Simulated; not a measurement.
# SiS2: the cost of one run

The runs shown are made with an electronic-structure code. PAW datasets, plane waves. No spin polarisation. The prototype was imposed, so other structures may be more stable.

### Step 1. Starting point

The unstrained cell was relaxed with r2SCAN; in each strained cell the atoms were relaxed again with r2SCAN. Names of k-points are those of the unstrained zone, where strain can split equivalent points. First state: -1.0 % strain along x alone.

In-plane lattice: a = 3.255 Å, b = 3.280 Å, γ = 119.8°; thickness between the outer nuclei 2.63 Å. Near Si stand 6 S at 2.30–2.31 Å; near S stand 3 Si at 2.30–2.31 Å.

As a file:

```cif
data_structure
_symmetry_space_group_name_H-M 'P 1'
_symmetry_Int_Tables_number 1
_cell_length_a 3.2553
_cell_length_b 3.2800
_cell_length_c 28.9831
_cell_angle_alpha 90.000
_cell_angle_beta 90.000
_cell_angle_gamma 119.751
_cell_volume 268.67
loop_
_atom_site_label
_atom_site_type_symbol
_atom_site_fract_x
_atom_site_fract_y
_atom_site_fract_z
_atom_site_occupancy
Si1 Si 0.00000 0.00000 0.31053 1
S1 S 0.33354 0.66708 0.35589 1
S2 S 0.66646 0.33292 0.26516 1
```
The sheet repeats along a and b alone.

From earlier runs on the unstrained cell: PBE 1.43 eV, r2SCAN 1.80 eV, HSE06 2.29 eV; a = 3.288 Å.

### Step 2. -1.0 % strain along x alone: PBE

Contents of input.yaml:

```yaml
crystal:
  lattice:
    - [3.2553016761, 0.0, 0.0]
    - [-1.627650838, 2.847650453, 0.0]
    - [0.0, 0.0, 28.983112528]
  atoms:
    - { symbol: Si, position: [0.0, 0.0, 0.3105256549] }
    - { symbol: S, position: [0.3335381142, 0.6670762285, 0.3558894226] }
    - { symbol: S, position: [0.6664618858, 0.3329237715, 0.2651618872] }
  periodic: [true, true, false]
kpoints:
  mp_grid: { grid: [12, 12, 1] }
  band_path:
    path:
      - [0.0, 0.0, 0.0]
      - [0.5, 0.0, 0.0]
      - [0.3333333333, 0.3333333333, 0.0]
      - [0.0, 0.140625, 0.0]
    npoints: 1
hamiltonian:
  xc: pbe
scf:
  occupations: { method: fermi_dirac, width: 0.02 }
  n_extra_bands: 4
output:
  forces: true
  stress: true
  eigenvalues: true
```

Started as:

```console
$ dft run input.yaml --threads 4 --pin off --max-ram 5529MiB --backend cpu --events-out ev --progress --plain --runs-dir out
```

Q: Estimate wall time and peak memory on 4 threads of Arm Neoverse N1, shared host.

About 7.2 s, with a peak of 0.56 GiB.
